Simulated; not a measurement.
All numbers below come from an electronic-structure code, DFT PBE, scalar-relativistic, plane waves, PAW. Several structures of NaSr2Sn3 were relaxed, and the powder pattern of one of them was computed from 10° to 70° in 2θ (λ = 1.5406 Å; lines under 1 % are left out).

Cu Kα1 powder pattern (kinematic, no thermal factors).
2θ (°) (relative intensity): 12.75 (2), 18.23 (5), 22.31 (24), 31.66 (100), 31.84 (98), 34.43 (1), 38.93 (2), 39.23 (5), 41.34 (2), 43.30 (2), 45.52 (36), 51.14 (4), 51.38 (5), 56.28 (19), 56.63 (37), 56.74 (18), 66.14 (11), 66.55 (11)

Question: Which structure gives it?
A.

Space group R-3m:H (No. 166). a = 6.467 Å, b = 6.467 Å, c = 15.194 Å, α = 90.00°, β = 90.00°, γ = 120.00°
```csv
atom,site,symmetry,x,y,z
Na,3b,-3m,0.3333,0.6667,0.1667
Sr,6c,3m,0.3333,0.6667,0.7933
Sn,9e,.2/m,0.1667,0.3333,0.3333
```

B.

Space group P-3m1 (No. 164). a = 5.616 Å, b = 5.616 Å, c = 6.935 Å, α = 90.00°, β = 90.00°, γ = 120.00°
```csv
atom,site,symmetry,x,y,z
Na,1b,-3m.,0.0000,0.0000,0.5000
Sr,2d,3m.,0.3333,0.6667,0.8232
Sn,2d,3m.,0.3333,0.6667,0.3368
Sn,1a,-3m.,0.0000,0.0000,0.0000
```

C.

Space group P6/mmm (No. 191). a = 6.814 Å, b = 6.814 Å, c = 5.535 Å, α = 90.00°, β = 90.00°, γ = 120.00°
| atom | site | symmetry | x | y | z |
| --- | --- | --- | --- | --- | --- |
| Na | 1a | 6/mmm | 0.0000 | 0.0000 | 0.0000 |
| Sr | 2c | -6m2 | 0.3333 | 0.6667 | 0.0000 |
| Sn | 3g | mmm | 0.5000 | 0.0000 | 0.5000 |

Answer: B. Its strongest line, at 2θ = 31.66°, has d = λ/(2 sin θ) = 2.823 Å and is the (1 0 2) reflection of the conventional P-3m1 cell with a = 5.616 Å, c = 6.935 Å. The others have their strongest lines at 32.5° (A); 34.4° (C).

The cells needn't be stable.
